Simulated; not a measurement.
Single point with PBE, no spin polarisation. Cutoff 420 eV, PAW datasets, 6×6×6 Γ-centred k mesh, fermi-dirac filling (width 0.0178 eV).

Computed maps in the lattice plane spanned by b (left to right, 4.00 Å, 12 points from zero) and c (bottom to top, 4.00 Å, 12 points from zero), 90° apart, at height 0.000 along a. The fields are smooth PAW ones with compensation charges, not the true ones near nuclei.

Valence density. Digits on a logarithmic scale: 0 up to 0.03 e/Å³, each further digit a factor of 1.6, 9 from 1.3 e/Å³ up:
```
999789998799
997568986579
875445554457
986432223468
998521012589
999520002599
998521012589
986432223468
875445554457
997568986579
999789998799
999899999899
```

ELF. Ten even steps from '0' (0.01) to '9' (0.82):
```
797299899279
873179997137
221026762012
997200100279
899600000699
289710001798
899600000699
997200100279
221026762012
873179997137
797299899279
078298289287
```

Task: The cell is KNbO₃. Which atoms lie within 0.2 Å of this plane, and where (fractions of b and c)?

Result: O at (0.50, 0.00), O at (0.00, 0.50), Nb at (0.00, 0.00). The whole cell:
```
CELL_PARAMETERS angstrom
4.00298 0.00000 0.00000
0.00000 4.00298 0.00000
0.00000 0.00000 4.00298
ATOMIC_POSITIONS crystal
K 0.50000 0.50000 0.50000
O 0.50000 0.00000 0.00000
O 0.00000 0.50000 0.00000
O 0.00000 0.00000 0.50000
Nb 0.00000 0.00000 0.00000
```

Origin: a known structure type with other elements, at an estimated volume, so it need not be a known compound.

Cost: the run behind this (5 atoms in its input) took 25 s of wall time on one thread (processor not recorded). The program was a development build.
